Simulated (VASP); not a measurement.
## From VASP inputs to the unnamed code: CdTe (strained zincblende)

INCAR

```
SIGMA = 0.02
ISIF = 2
LASPH = .TRUE.
NSW = 0
ISMEAR = -1
IBRION = -1
GGA = PE
ENCUT = 520
LCHARG = .FALSE.
LREAL = .FALSE.
NELM = 120
LWAVE = .FALSE.
EDIFF = 1E-7
NBANDS = 16
PREC = Accurate
```

KPOINTS

```
KPOINTS created by Atomic Simulation Environment
0
Gamma
6 6 6
0 0 0
```

KPOINTS_OPT

```
special points
6
Reciprocal
0.0000000000 0.0000000000 0.0000000000 1
-0.5000000000 -0.5000000000 0.0000000000 1
-0.3750000000 -0.3750000000 0.2500000000 1
-0.3750000000 0.0000000000 0.3750000000 1
0.0000000000 0.0000000000 0.5000000000 1
-0.5000000000 -0.2500000000 0.2500000000 1
```

POSCAR

```
Cd Te
 1.0000000000000000
     0.0387691453000000    3.2859247103000002    3.2859247103000002
     3.2859247103000002    0.0387691453000000    3.2859247103000002
     3.2859247103000002    3.2859247103000002    0.0387691453000000
 Cd  Te
   1   1
Cartesian
  0.0077943716922222  0.0077943716922222  0.0077943716922222
  1.6448602697827774  1.6448602697827774  1.6448602697827774
```

VASP ran with the recommended PBE PAW datasets (18 valence electrons in the cell).

Question: Translate these files to an unnamed-code input.

Answer: 

```yaml
crystal:
  lattice:
    - [0.0387691453, 3.2859247103, 3.2859247103]
    - [3.2859247103, 0.0387691453, 3.2859247103]
    - [3.2859247103, 3.2859247103, 0.0387691453]
  atoms:
    - { symbol: Cd, position: [0.0011790684, 0.0011790684, 0.0011790684] }
    - { symbol: Te, position: [0.2488209316, 0.2488209316, 0.2488209316] }
kpoints:
  mp_grid: { grid: [6, 6, 6] }
  band_path:
    path:
      - [0.0, 0.0, 0.0]
      - [-0.5, -0.5, 0.0]
      - [-0.375, -0.375, 0.25]
      - [-0.375, 0.0, 0.375]
      - [0.0, 0.0, 0.5]
      - [-0.5, -0.25, 0.25]
    npoints: 1
hamiltonian:
  xc: pbe
scf:
  occupations: { method: fermi_dirac, width: 0.02 }
  n_extra_bands: 4
output:
  forces: true
  stress: true
  eigenvalues: true
```

Other inputs would serve too.

```json
{"": "gap between bands v and c", "VASP": "0.66 eV", "unnamed code": "0.67 eV"}
{"": "least direct gap", "VASP": "0.66 eV", "unnamed code": "0.67 eV"}
{"": "pressure", "VASP": "1.6 GPa", "unnamed code": "1.5 GPa"}
```

Datasets and cutoffs are each program's own. VASP's cell holds 18 valence electrons and the unnamed code's 36. The unnamed code's stress includes a Pulay correction; VASP's doesn't.

Run time: the PBE single point behind this (2 atoms in its input) needed 44 s on one MPI rank of Intel Xeon Platinum 8488C. Command: `mpirun -np 1 vasp_std`. The host was shared, so the time is rough.
